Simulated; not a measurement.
**Guessed and relaxed cells of LaF4**

The guess for LaF4 was made by a generator: random cell by space group and Wyckoff sites (P6/mmm, No. 191). The dimensions are guesses.

start.cif

```cif
data_structure
_symmetry_space_group_name_H-M 'P 1'
_symmetry_Int_Tables_number 1
_cell_length_a 4.1200
_cell_length_b 4.1200
_cell_length_c 5.1013
_cell_angle_alpha 90.000
_cell_angle_beta 90.000
_cell_angle_gamma 120.000
_cell_volume 74.99
loop_
_atom_site_label
_atom_site_type_symbol
_atom_site_fract_x
_atom_site_fract_y
_atom_site_fract_z
_atom_site_occupancy
La1 La 0.00000 0.00000 0.00000 1
F1 F 0.33333 0.66667 0.74747 1
F2 F 0.33333 0.66667 0.25253 1
F3 F 0.66667 0.33333 0.25253 1
F4 F 0.66667 0.33333 0.74747 1
```

The calculation used DFT PBE, scalar-relativistic, plane waves, PAW. Cutoff 420 eV, Gaussian smearing, Γ-centred meshes. Cell and atoms relax first on a coarse mesh and then on a finer one. In between, the cell is made exact in the group found at 0.06 Å. In metals the finer mesh still leaves noise of several meV/atom or more. The steps can't lower the symmetry of their start. No spin polarisation.

end.cif

```cif
data_structure
_symmetry_space_group_name_H-M 'P 1'
_symmetry_Int_Tables_number 1
_cell_length_a 4.0435
_cell_length_b 4.0435
_cell_length_c 6.5187
_cell_angle_alpha 90.000
_cell_angle_beta 90.000
_cell_angle_gamma 120.000
_cell_volume 92.30
loop_
_atom_site_label
_atom_site_type_symbol
_atom_site_fract_x
_atom_site_fract_y
_atom_site_fract_z
_atom_site_occupancy
La1 La 0.00000 0.00000 0.00000 1
F1 F 0.33333 0.66667 0.81743 1
F2 F 0.33333 0.66667 0.18257 1
F3 F 0.66667 0.33333 0.18257 1
F4 F 0.66667 0.33333 0.81743 1
```

The symmetry stays P6/mmm (No. 191). The volume per atom grows by 23.1 %, from 15.0 to 18.5 Å³. The shortest distance goes from 2.38 Å (F–F) to 2.33 Å (F–F). The ratio c/a of the conventional cell changes by a factor of 1.30.

```json
{
  "Volume per atom": "18.5 Å³",
  "Density": "3.9 g/cm³",
  "Formation energy": "−2.89 eV/atom",
  "Gap on the 12×12×6 mesh of the 5-atom cell": "0 eV (a metal)"
}
```

Energies over the elements count from the elements' standard structures at the same level (F₂ as a molecule), with no fitted energy shifts.

The last run used Gaussian smearing of 0.10 eV. Weakly bound directions are ill-defined at this level, which has no dispersion term. An odd number of electrons in the primitive cell allows no gap without spin; a larger cell or a magnetic state could open one. The cell is a metal run without spin; a magnetic state may lie lower. Symmetry constrained the relaxation, so the result can be a saddle point. In all, the 4 runs took 5.6 min on 1 thread of Arm Neoverse V2, on a shared host. Another cell of LaF4 relaxed alike, in Im-3m, lies 244 meV/atom lower, so this cell isn't the stable form at this level.
